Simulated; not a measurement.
This trial cell of B₃P₂ was written down by chemical analogy (P-4m2, No. 115). Its size is a guess.

```
B P
1.0
     3.20000    0.00000    0.00000
     0.00000    3.20000    0.00000
     0.00000    0.00000    6.00000
B P
3 2
Direct
  0.50000 0.50000 0.63800
  0.50000 0.50000 0.36200
  0.00000 0.00000 0.00000
  0.50000 0.00000 0.81700
  0.00000 0.50000 0.18300
```

These are results of an electronic-structure code, DFT PBE, scalar-relativistic, plane waves, PAW, not measurements. Cutoff 420 eV, Gaussian smearing, Γ-centred meshes. Cell and atoms relax first on a coarse mesh, the cell is then made exact in the group found at 0.06 to 0.08 Å, and last on a converged mesh; the steps can't lower the symmetry of their start. No spin polarisation.

A guess keeps its type if space group and coordination stay and the shape of the cell changes little (axis ratios within about 15 %, angles within 6°); the volume may change.

Q: Does it keep its structure type, or change into something else?

A: It keeps its type. The symmetry stays P-4m2 (No. 115). The volume per atom grows by 1.1 %, from 12.3 to 12.4 Å³. The shortest distance goes from 1.66 Å (B–B) to 1.65 Å (B–B). The ratio c/a of the conventional cell changes by a factor of 1.02. Counting neighbours within 15 % of an atom's shortest distance, the start has B 1/4, P 4 and the end B 1/4, P 4.

The last run used a 10×10×6 mesh (in the run's order of axes) for its 5-atom cell and Gaussian smearing of 0.10 eV. An odd number of electrons in the primitive cell allows no gap without spin; a larger cell or a magnetic state could open one. The cell is a metal run without spin; a magnetic state may lie lower. A structure relaxed within its symmetry needn't be a true minimum. Another cell of the same search, in I4_1/amd, lies 169 meV/atom lower, so this cell isn't the stable form at this level.

In counts of neighbours, a slash parts the counts of unlike sites.

Time and hardware: 3 of the runs behind this (PBE cell relaxation; inputs of 5 to 10 atoms) took 5.5 s to 2.2 min of wall time each, on one thread of Intel Xeon 6975P-C (Granite Rapids). Launch command: `dft run input.yaml --threads 1 --pin off --max-ram 2560MiB --backend cpu --events-out ev --progress --plain --runs-dir out`. The hosts were shared with other jobs. The program was a development build.
